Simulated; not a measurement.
The calculation used an electronic-structure code, DFT PBE, scalar-relativistic, plane waves, PAW. Settings: cutoff 420 eV, Γ-centred meshes spaced at most about 0.3 Å⁻¹, and about 0.25 Å⁻¹ or finer for metals (2π included), Gaussian smearing. No spin polarisation.

Temperature and zero-point effects are left out.

**Question.** Order these relaxed structures of Sc₂Ga₄S by energy, lowest first, with the energy over the lowest of them.
A.

Space group P-3m1 (No. 164). a = 4.118 Å, b = 4.118 Å, c = 9.446 Å, α = 90.00°, β = 90.00°, γ = 120.00°
```tsv
atom	site	symmetry	x	y	z
Sc	2d	3m.	0.3333	0.6667	0.1396
Ga	2c	3m.	0.0000	0.0000	0.6340
Ga	2d	3m.	0.3333	0.6667	0.6973
S	1a	-3m.	0.0000	0.0000	0.0000
```

B.

Space group P4/mmm (No. 123). a = 3.847 Å, b = 3.847 Å, c = 9.023 Å, α = 90.00°, β = 90.00°, γ = 90.00°
```tsv
atom	site	symmetry	x	y	z
Sc	1b	4/mmm	0.0000	0.0000	0.5000
Sc	1a	4/mmm	0.0000	0.0000	0.0000
Ga	4i	2mm.	0.0000	0.5000	0.7290
S	1c	4/mmm	0.5000	0.5000	0.0000
```

C.

Space group P-4m2 (No. 115). a = 3.979 Å, b = 3.979 Å, c = 8.461 Å, α = 90.00°, β = 90.00°, γ = 90.00°
```csv
atom,site,symmetry,x,y,z
Sc,2g,2mm.,0.5000,0.0000,0.7115
Ga,2g,2mm.,0.5000,0.0000,0.2212
Ga,1b,-4m2,0.5000,0.5000,0.0000
Ga,1a,-4m2,0.0000,0.0000,0.0000
S,1c,-4m2,0.5000,0.5000,0.5000
```

**Answer.** A (0 meV/atom), C (11 meV/atom), B (175 meV/atom). Counting Ga or Sc atoms around S (for each partner element, those within 1.25 times its shortest distance or 1.15 times the sum of covalent radii, where it is the nearest in units of that sum or under 1.3): A has S 6; C has S 4; B has S 4. All come from invented guesses.

For metals, differences of a few meV/atom aren't resolved. Cells relaxed within their symmetry can be saddle points. Some types were kept out of the candidates beforehand, so the set may lack a known form.
